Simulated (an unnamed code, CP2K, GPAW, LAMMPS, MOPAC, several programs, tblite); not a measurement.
Many methods on one cell: ZnCdSe2 (ordering on wurtzite)

ZnCdSe2 as one 4-atom ordering (P3m1) on the wurtzite lattice, relaxed with r2SCAN in the unnamed code, was computed with several methods. The symmetry is P3m1 (No. 156, trigonal); conventional cell a = 4.154 Å, c = 6.882 Å, 25.72 Å³ an atom. Zn is surrounded by 4 Se at 2.45–2.51 Å; Cd is surrounded by 4 Se at 2.61–2.65 Å; Se is surrounded by 1 Zn at 2.45 Å and 3 Cd at 2.61 Å; Se is surrounded by 3 Zn at 2.51 Å and 1 Cd at 2.65 Å. The calculation is spin-unpolarised, and the structure need not be a phase that has been made.

```
Zn Cd Se
1.0
     4.15434    0.00000    0.00000
    -2.07717    3.59777    0.00000
     0.00000    0.00000    6.88218
Zn Cd Se
1 1 2
Direct
  0.33333 0.66667 0.99887
  0.66667 0.33333 0.50586
  0.33333 0.66667 0.35492
  0.66667 0.33333 0.89034
```

Gaps and times are for a single point on this cell; volume and bulk modulus come from each method's own relaxation or energy curve at fixed shape, which is too stiff where a cell has free coordinates or axes. Times are rough, from shared hosts (Arm Neoverse V2), and each method has its own mesh and cell size. A dagger marks a closed or tiny gap in a crystal that DFT finds insulating: a failure of the method or a wrong SCF state. A double dagger marks a value from a curve with shape and coordinates held. A star marks a curve whose lowest point is an end point. PM6 (MOPAC), PM7 (MOPAC), GFN1-xTB (tblite), GFN2-xTB (tblite) treat a cluster of cells at its zone centre, which samples few k points: where these miss a band edge, the gap comes out too large for that reason alone. Gaps from k meshes are read at a limited set of points (mesh, symmetry points, PBE's band edges), so each method's own least gap may be somewhat smaller. Force fields have no electrons; where one was fitted to this phase, its volume and modulus reflect the fit. xTB and the PM methods were fitted mostly to molecules, and can miss a solid's gap by electronvolts. Minimal bases can be far off for gaps. GLLB-SC's gap includes the derivative discontinuity. d marks a direct gap, i an indirect one (no mark: not told apart), a dash a value that wasn't computed or didn't pass its checks.

| method | kind | gap (eV) | own volume (Å³/atom) | bulk modulus (GPa) | atoms computed | processor time |
| --- | --- | --- | --- | --- | --- | --- |
| CdTeZnSeHgS0.sw (LAMMPS) | force field | – | 25.08 | 61‡ | 4 | – |
| PM6 (MOPAC) | semi-empirical | 2.27 | – | – | 72 | – |
| GFN1-xTB (tblite) | tight binding | 0.00† | 27.62‡ | 40‡ | 72 | – |
| light PBE (260 eV and a coarse mesh) | light plane-wave | 0.74 d | – | – | 4 | 3.4 s |
| GFN2-xTB (tblite) | tight binding | 2.94 | 27.94‡ | 30‡ | 72 | – |
| PM7 (MOPAC) | semi-empirical | 2.45 | – | – | 72 | – |
| PBE/SZV (CP2K) | small basis | 1.09 d | 28.02*‡ | 50*‡ | 4 | – |
| PBE | semilocal | 0.72 d | 26.59 | 50‡ | 4 | 24 s |
| PBE/DZVP (CP2K) | small basis | 0.72 d | 26.90‡ | 50‡ | 4 | – |
| PBE/single zeta (GPAW) | small basis | 0.67 d | – | – | 4 | – |
| GLLB-SC (GPAW) | model potential | 1.55 | – | – | 4 | – |
| r2SCAN | semilocal | 1.24 d | 25.72 | 58‡ | 4 | 61 s |

Against r2SCAN (1.24 eV) and with closed or daggered gaps left aside, the nearest gap at the points sampled is that of PBE/SZV (CP2K) (-0.15 eV) and the farthest that of GFN2-xTB (tblite) (+1.70 eV). r2SCAN is only a yardstick of convenience: semilocal gaps usually lie below measured ones, which GLLB-SC and hybrids aim to mend.

Volumes against r2SCAN's: CdTeZnSeHgS0.sw (LAMMPS) -2.5 %, PBE +3.4 %.

The runs are scalar-relativistic, without spin-orbit coupling.
